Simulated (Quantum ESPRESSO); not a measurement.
# CoP (Fm-3m) in Quantum ESPRESSO: equation of state

How stiff is CoP in PBE, and what volume does it want? The cell is scaled to several volumes.

Everything below comes from runs of Quantum ESPRESSO 7.5. Logs are shortened: lines on timing, memory, paths and dates and some standing lists are left out, and cuts for length are marked.

## (1) The structure

Symmetry: Fm-3m, No. 225, cubic system. Conventional cell: a = 4.622 Å, b = 4.622 Å, c = 4.622 Å, α = 90.00°, β = 90.00°, γ = 90.00°. Around Co (site symmetry m-3m) lie 6 P at 2.31 Å. P (site symmetry m-3m) has 6 Co at 2.31 Å as nearest neighbours.

The cell was built by a generator and needn't be a form met in nature.

## (2) Single point, PBE, collinear spin, ferromagnetic start, 11.60 Å³/atom

Input file pw.in:

```
&CONTROL
  calculation = 'scf'
  prefix = 'pwscf'
  outdir = './tmp'
  pseudo_dir = './pseudo'
  tprnfor = .true.
  tstress = .true.
  disk_io = 'nowf'
/
&SYSTEM
  ibrav = 0
  nat = 2
  ntyp = 2
  ecutwfc = 55
  ecutrho = 440
  nbnd = 21
  occupations = 'smearing'
  smearing = 'fd'
  degauss = 0.00367493
  nspin = 2
  starting_magnetization(1) = 0.1176
  starting_magnetization(2) = 0
/
&ELECTRONS
  conv_thr = 4d-10
  electron_maxstep = 120
  mixing_beta = 0.3
/
ATOMIC_SPECIES
Co    58.9332 Co_pbe_v1.2.uspp.F.UPF
P     30.9738 P.pbe-n-rrkjus_psl.1.0.0.UPF
CELL_PARAMETERS angstrom
   0.0000000000    2.2636177842    2.2636177842
   2.2636177842    0.0000000000    2.2636177842
   2.2636177842    2.2636177842    0.0000000000
ATOMIC_POSITIONS crystal
Co     0.5000000000    0.5000000000    0.5000000000
P      0.0000000000    0.0000000000    0.0000000000
K_POINTS automatic
10 10 10 0 0 0
```

Potentials or basis: SSSP 1.3 efficiency PBE.

On the command line:

```sh
> OMP_NUM_THREADS=1 pw.x -in pw.in > pw.out
```

pw.out:

```text
This program is part of the open-source Quantum ESPRESSO suite
     for quantum simulation of materials; please cite
[... 9 lines left out ...]
     --------------------
     sticks:   dense  smooth     PW     G-vecs:    dense   smooth      PW
     Sum        1111     559    169                24309     8609    1471

     Using Slab Decomposition

     bravais-lattice index     =            0
     lattice parameter (alat)  =       6.0495  a.u.
     unit-cell volume          =     156.5438 (a.u.)^3
     number of atoms/cell      =            2
     number of atomic types    =            2
     number of electrons       =        22.00
     number of Kohn-Sham states=           21
     kinetic-energy cutoff     =      55.0000  Ry
     charge density cutoff     =     440.0000  Ry
     scf convergence threshold =      4.0E-10
     mixing beta               =       0.3000
     number of iterations used =            8  plain     mixing
     Exchange-correlation= PBE
                           (   1   4   3   4   0   0   0)

     celldm(1)=   6.049465  celldm(2)=   0.000000  celldm(3)=   0.000000
     celldm(4)=   0.000000  celldm(5)=   0.000000  celldm(6)=   0.000000

     crystal axes: (cart. coord. in units of alat)
               a(1) = (   0.000000   0.707107   0.707107 )
               a(2) = (   0.707107   0.000000   0.707107 )
               a(3) = (   0.707107   0.707107   0.000000 )

     reciprocal axes: (cart. coord. in units 2 pi/alat)
               b(1) = ( -0.707107  0.707107  0.707107 )
               b(2) = (  0.707107 -0.707107  0.707107 )
               b(3) = (  0.707107  0.707107 -0.707107 )

     PseudoPot. # 1 for Co read from file:
     Co_pbe_v1.2.uspp.F.UPF
     Pseudo is Ultrasoft + core correction, Zval = 17.0
     Generated by new atomic code, or converted to UPF format
     Using radial grid of  863 points,  6 beta functions with:
                l(1) =   0
                l(2) =   0
                l(3) =   1
                l(4) =   1
                l(5) =   2
                l(6) =   2
     Q(r) pseudized with  8 coefficients,  rinner =    1.200   1.200   1.200
                                                       1.200   1.200

     PseudoPot. # 2 for P  read from file:
     P.pbe-n-rrkjus_psl.1.0.0.UPF
     Pseudo is Ultrasoft + core correction, Zval =  5.0
     Generated using "atomic" code by A. Dal Corso  v.5.1
     Using radial grid of 1147 points,  6 beta functions with:
                l(1) =   0
                l(2) =   0
                l(3) =   1
                l(4) =   1
                l(5) =   2
                l(6) =   2
     Q(r) pseudized with 0 coefficients

     atomic species   valence    mass     pseudopotential
     Co               17.00    58.93320     Co( 1.00)
     P                 5.00    30.97380     P ( 1.00)

     Starting magnetic structure
     atomic species   magnetization
     Co              0.118
     P               0.000

     48 Sym. Ops., with inversion, found

   Cartesian axes

     site n.     atom                  positions (alat units)
         1        Co     tau(   1) = (   0.7071068   0.7071068   0.7071068  )
         2        P      tau(   2) = (   0.0000000   0.0000000   0.0000000  )

     number of k points=    47  Fermi-Dirac smearing, width (Ry)=  0.0037
                       cart. coord. in units 2pi/alat
        k(    1) = (   0.0000000   0.0000000   0.0000000), wk =   0.0010000
        k(    2) = (   0.0707107   0.0707107  -0.0707107), wk =   0.0080000
        k(    3) = (   0.1414214   0.1414214  -0.1414214), wk =   0.0080000
        k(    4) = (   0.2121320   0.2121320  -0.2121320), wk =   0.0080000
        k(    5) = (   0.2828427   0.2828427  -0.2828427), wk =   0.0080000
        k(    6) = (  -0.3535534  -0.3535534   0.3535534), wk =   0.0040000
[... 39 lines left out ...]
        k(   46) = (  -0.0707107  -0.3535534   0.6363961), wk =   0.0240000
        k(   47) = (  -0.7071068   0.2828427   0.0000000), wk =   0.0120000

     Dense  grid:    24309 G-vectors     FFT dimensions: (  45,  45,  45)

     Smooth grid:     8609 G-vectors     FFT dimensions: (  30,  30,  30)

     Check: negative core charge=   -0.000019
     Generating pointlists ...
     new r_m :   0.2917 (alat units)  1.7645 (a.u.) for type    1
     new r_m :   0.2917 (alat units)  1.7645 (a.u.) for type    2

     Initial potential from superposition of free atoms

     starting charge      20.9998, renormalised to      22.0000
     Starting wfcs are   17 randomized atomic wfcs +    4 random wfcs

     Self-consistent Calculation

     iteration #  1     ecut=    55.00 Ry     beta= 0.30
     Davidson diagonalization with overlap
     ethr =  1.00E-02,  avg # of iterations =  6.0

     total energy              =    -307.83379919 Ry
     estimated scf accuracy    <      13.58340036 Ry
[... 204 lines left out ...]
     iteration # 22     ecut=    55.00 Ry     beta= 0.30
     Davidson diagonalization with overlap
     ethr =  4.41E-12,  avg # of iterations =  2.0

     Magnetic moment per site  (integrated on atomic sphere of radius R)
     atom   1 (R=0.292)  charge= 15.2561  magn=  0.0000
     atom   2 (R=0.292)  charge=  2.6566  magn=  0.0000

     End of self-consistent calculation

 ------ SPIN UP ------------

          k = 0.0000 0.0000 0.0000 (  1067 PWs)   bands (ev):

   -79.1832 -42.5107 -42.5107 -42.5107   0.9084  13.3971  13.3971  13.3971
    13.4936  13.4936  17.3506  17.3506  17.3506  26.3543  26.3543  26.3543
    26.3978  28.1455  30.7397  30.7397  33.0011

          k = 0.0707 0.0707-0.0707 (  1067 PWs)   bands (ev):
[... 175 lines left out ...]
   -79.1810 -42.5312 -42.5193 -42.5193   4.8755   9.1307  12.1035  13.7678
    13.7678  14.0135  14.8439  14.8439  15.7311  19.4693  22.7789  33.0472
    33.0472  33.6681  34.3738  35.3300  35.3300

          k = 0.2828 0.1414 0.0000 (  1068 PWs)   bands (ev):

   -79.1823 -42.5205 -42.5146 -42.5127   2.2023  11.4451  12.3294  12.5724
    13.6617  14.0011  16.2235  16.7953  19.1817  23.7854  24.2194  25.5954
    27.1584  29.5978  31.5973  33.2675  35.6090

          k = 0.3536 0.2121-0.0707 (  1078 PWs)   bands (ev):
[... 85 lines left out ...]
   -79.1810 -42.5271 -42.5234 -42.5196   5.2567   9.7607  10.5217  11.2510
    14.7919  14.8457  14.9355  15.0323  15.7750  23.5268  24.6596  27.0890
    27.4029  33.0127  36.3727  36.6617  37.8822

 ------ SPIN DOWN ----------

          k = 0.0000 0.0000 0.0000 (  1067 PWs)   bands (ev):

   -79.1832 -42.5107 -42.5107 -42.5107   0.9083  13.3971  13.3971  13.3971
    13.4936  13.4936  17.3506  17.3506  17.3506  26.3543  26.3543  26.3543
    26.3978  28.1454  30.7397  30.7397  33.0011

          k = 0.0707 0.0707-0.0707 (  1067 PWs)   bands (ev):
[... 175 lines left out ...]
   -79.1810 -42.5312 -42.5193 -42.5193   4.8755   9.1307  12.1035  13.7678
    13.7678  14.0135  14.8439  14.8439  15.7311  19.4693  22.7788  33.0472
    33.0472  33.6681  34.3737  35.3299  35.3299

          k = 0.2828 0.1414 0.0000 (  1068 PWs)   bands (ev):

   -79.1823 -42.5205 -42.5146 -42.5127   2.2023  11.4451  12.3294  12.5724
    13.6618  14.0011  16.2235  16.7953  19.1817  23.7854  24.2194  25.5954
    27.1584  29.5978  31.5973  33.2674  35.6089

          k = 0.3536 0.2121-0.0707 (  1078 PWs)   bands (ev):
[... 85 lines left out ...]
   -79.1810 -42.5271 -42.5234 -42.5195   5.2567   9.7607  10.5217  11.2510
    14.7919  14.8457  14.9355  15.0323  15.7750  23.5268  24.6595  27.0890
    27.4029  33.0126  36.3727  36.6617  37.8822

     the Fermi energy is    15.6733 ev

!    total energy              =    -312.53612153 Ry
     estimated scf accuracy    <          5.0E-11 Ry
     smearing contrib. (-TS)   =      -0.00098367 Ry
     internal energy E=F+TS    =    -312.53513786 Ry

     The total energy is F=E-TS. E is the sum of the following terms:
     one-electron contribution =    -197.26847821 Ry
     hartree contribution      =     111.92628481 Ry
     xc contribution           =     -37.26230903 Ry
     ewald contribution        =    -189.93063543 Ry

     total magnetization       =     0.00 Bohr mag/cell
     absolute magnetization    =     0.00 Bohr mag/cell

     convergence has been achieved in  22 iterations

     Forces acting on atoms (cartesian axes, Ry/au):

     atom    1 type  1   force =    -0.00000000   -0.00000000    0.00000000
     atom    2 type  2   force =     0.00000000    0.00000000    0.00000000

     Total force =     0.000000     Total SCF correction =     0.000000

     Computing stress (Cartesian axis) and pressure

          total   stress  (Ry/bohr**3)                   (kbar)     P=      124.46
   0.00084607   0.00000000   0.00000000          124.46        0.00        0.00
   0.00000000   0.00084607   0.00000000            0.00      124.46        0.00
   0.00000000   0.00000000   0.00084607            0.00        0.00      124.46

=------------------------------------------------------------------------------=
   JOB DONE.
=------------------------------------------------------------------------------=
```

It took 86 s on 1 thread of Arm Neoverse V1, shared host; peak memory 0.15 GiB.

Results:

```yaml
Free_energy: -4252.2706 eV
Pressure: 12.4 GPa
Band_gap_on_the_k_mesh: none (metal or under the smearing width)
Net_moment: 0.00 μB per cell
Absolute_moment: 0.00 μB per cell
Valence_electrons_inside_the_program's_atomic_spheres: Co 15.26; P 2.66
```

Caveat: the starting moments collapsed, and a magnetic state may lie lower.

## (3) Single point, PBE, collinear spin, ferromagnetic start, 11.85 Å³/atom

Edit pw.in of step 2 so:

```diff
@@ -32,5 +32,5 @@
 CELL_PARAMETERS angstrom
-   0.0000000000    2.2636177842    2.2636177842
-   2.2636177842    0.0000000000    2.2636177842
-   2.2636177842    2.2636177842    0.0000000000
+   0.0000000000    2.2795592797    2.2795592797
+   2.2795592797    0.0000000000    2.2795592797
+   2.2795592797    2.2795592797    0.0000000000
 ATOMIC_POSITIONS crystal
```

Potentials or basis: SSSP 1.3 efficiency PBE.

On the command line:

```sh
> OMP_NUM_THREADS=1 pw.x -in pw.in > pw.out
```

Run time: 73 s. Hardware: 1 thread of Arm Neoverse V1, shared host; peak memory 0.15 GiB.

It converged, with:

| Item | Value |
| --- | --- |
| Free energy | -4252.3019 eV |
| Pressure | 7.8 GPa |
| Band gap on the k mesh | none (metal or under the smearing width) |
| Net moment | 0.00 μB per cell |
| Absolute moment | 0.00 μB per cell |
| Valence electrons inside the program's atomic spheres | Co 15.27; P 2.68 |

Caveat: the starting moments collapsed, and a magnetic state may lie lower.

## (4) Single point, PBE, collinear spin, ferromagnetic start, 12.09 Å³/atom

Edit pw.in of step 3 so:

```diff
@@ -32,5 +32,5 @@
 CELL_PARAMETERS angstrom
-   0.0000000000    2.2795592797    2.2795592797
-   2.2795592797    0.0000000000    2.2795592797
-   2.2795592797    2.2795592797    0.0000000000
+   0.0000000000    2.2952808750    2.2952808750
+   2.2952808750    0.0000000000    2.2952808750
+   2.2952808750    2.2952808750    0.0000000000
 ATOMIC_POSITIONS crystal
```

On the command line:

```sh
> OMP_NUM_THREADS=1 pw.x -in pw.in > pw.out
```

Run time: 75 s. Hardware: 1 thread of Arm Neoverse V1, shared host; peak memory 0.16 GiB.

Results (log left out):

```
Free energy                                           : -4252.3199 eV
Pressure                                              : 3.7 GPa
Band gap on the k mesh                                : none (metal or under the smearing width)
Net moment                                            : 0.00 μB per cell
Absolute moment                                       : 0.00 μB per cell
Valence electrons inside the program's atomic spheres : Co 15.29; P 2.71
```

Caveat: the starting moments collapsed, and a magnetic state may lie lower.

## (5) Single point, PBE, collinear spin, ferromagnetic start, 12.34 Å³/atom

Edit pw.in of step 4 so:

```diff
@@ -32,5 +32,5 @@
 CELL_PARAMETERS angstrom
-   0.0000000000    2.2952808750    2.2952808750
-   2.2952808750    0.0000000000    2.2952808750
-   2.2952808750    2.2952808750    0.0000000000
+   0.0000000000    2.3107900000    2.3107900000
+   2.3107900000    0.0000000000    2.3107900000
+   2.3107900000    2.3107900000    0.0000000000
 ATOMIC_POSITIONS crystal
```

On the command line:

```sh
> OMP_NUM_THREADS=1 pw.x -in pw.in > pw.out
```

It took 78 s on 1 thread of Arm Neoverse V1, shared host; peak memory 0.16 GiB.

It converged, with:

- Free energy: -4252.3260 eV
- Pressure: 0.1 GPa
- Band gap on the k mesh: none (metal or under the smearing width)
- Net moment: 0.00 μB per cell
- Absolute moment: 0.00 μB per cell
- Valence electrons inside the program's atomic spheres: Co 15.31; P 2.73

Caveat: the starting moments collapsed, and a magnetic state may lie lower.

## (6) Single point, PBE, collinear spin, ferromagnetic start, 12.59 Å³/atom

Edit pw.in of step 5 so:

```diff
@@ -32,5 +32,5 @@
 CELL_PARAMETERS angstrom
-   0.0000000000    2.3107900000    2.3107900000
-   2.3107900000    0.0000000000    2.3107900000
-   2.3107900000    2.3107900000    0.0000000000
+   0.0000000000    2.3260936910    2.3260936910
+   2.3260936910    0.0000000000    2.3260936910
+   2.3260936910    2.3260936910    0.0000000000
 ATOMIC_POSITIONS crystal
```

Potentials or basis: SSSP 1.3 efficiency PBE.

On the command line:

```sh
> OMP_NUM_THREADS=1 pw.x -in pw.in > pw.out
```

Run time: 76 s. Hardware: 1 thread of Arm Neoverse V1, shared host; peak memory 0.16 GiB.

It converged, with:

```yaml
Free_energy: -4252.3213 eV
Pressure: -3.2 GPa
Band_gap_on_the_k_mesh: none (metal or under the smearing width)
Net_moment: 0.00 μB per cell
Absolute_moment: 0.00 μB per cell
Valence_electrons_inside_the_program's_atomic_spheres: Co 15.33; P 2.76
```

Caveat: the starting moments collapsed, and a magnetic state may lie lower.

## (7) Single point, PBE, collinear spin, ferromagnetic start, 12.83 Å³/atom

Edit pw.in of step 6 so:

```diff
@@ -32,5 +32,5 @@
 CELL_PARAMETERS angstrom
-   0.0000000000    2.3260936910    2.3260936910
-   2.3260936910    0.0000000000    2.3260936910
-   2.3260936910    2.3260936910    0.0000000000
+   0.0000000000    2.3411986188    2.3411986188
+   2.3411986188    0.0000000000    2.3411986188
+   2.3411986188    2.3411986188    0.0000000000
 ATOMIC_POSITIONS crystal
```

On the command line:

```sh
> OMP_NUM_THREADS=1 pw.x -in pw.in > pw.out
```

Wall time 91 s (1 thread of Arm Neoverse V1, shared host); peak memory 0.16 GiB.

It converged, with:

- Free energy: -4252.3072 eV
- Pressure: -6.1 GPa
- Band gap on the k mesh: none (metal or under the smearing width)
- Net moment: 0.00 μB per cell
- Absolute moment: 0.00 μB per cell
- Valence electrons inside the program's atomic spheres: Co 15.34; P 2.78

Caveat: the starting moments collapsed, and a magnetic state may lie lower.

## (8) Single point, PBE, collinear spin, ferromagnetic start, 13.08 Å³/atom

Edit pw.in of step 7 so:

```diff
@@ -32,5 +32,5 @@
 CELL_PARAMETERS angstrom
-   0.0000000000    2.3411986188    2.3411986188
-   2.3411986188    0.0000000000    2.3411986188
-   2.3411986188    2.3411986188    0.0000000000
+   0.0000000000    2.3561111139    2.3561111139
+   2.3561111139    0.0000000000    2.3561111139
+   2.3561111139    2.3561111139    0.0000000000
 ATOMIC_POSITIONS crystal
```

On the command line:

```sh
> OMP_NUM_THREADS=1 pw.x -in pw.in > pw.out
```

Wall time 1.9 min (1 thread of Arm Neoverse V1, shared host); peak memory 0.16 GiB.

It converged, with:

* Free energy: -4252.2844 eV
* Pressure: -8.7 GPa
* Band gap on the k mesh: none (metal or under the smearing width)
* Net moment: 0.00 μB per cell
* Absolute moment: 0.00 μB per cell
* Valence electrons inside the program's atomic spheres: Co 15.36; P 2.81

Caveat: the starting moments collapsed, and a magnetic state may lie lower.

## (9) Equation of state, PBE, collinear spin, ferromagnetic start

Potentials or basis: SSSP 1.3 efficiency PBE.

This step only gathers the single runs of the series.

What came out:

| Property | Result |
| --- | --- |
| Equilibrium volume | 12.35 Å³/atom |
| Bulk modulus | 172 GPa |
| Pressure derivative of the bulk modulus | 4.6 |

Energy against volume, from the lowest point:
| volume (Å³/atom) | energy (meV/atom) |
| --- | --- |
| 11.599 | 27.71 |
| 11.845 | 12.02 |
| 12.092 | 3.02 |
| 12.339 | 0.00 |
| 12.586 | 2.32 |
| 12.833 | 9.40 |
| 13.079 | 20.77 |
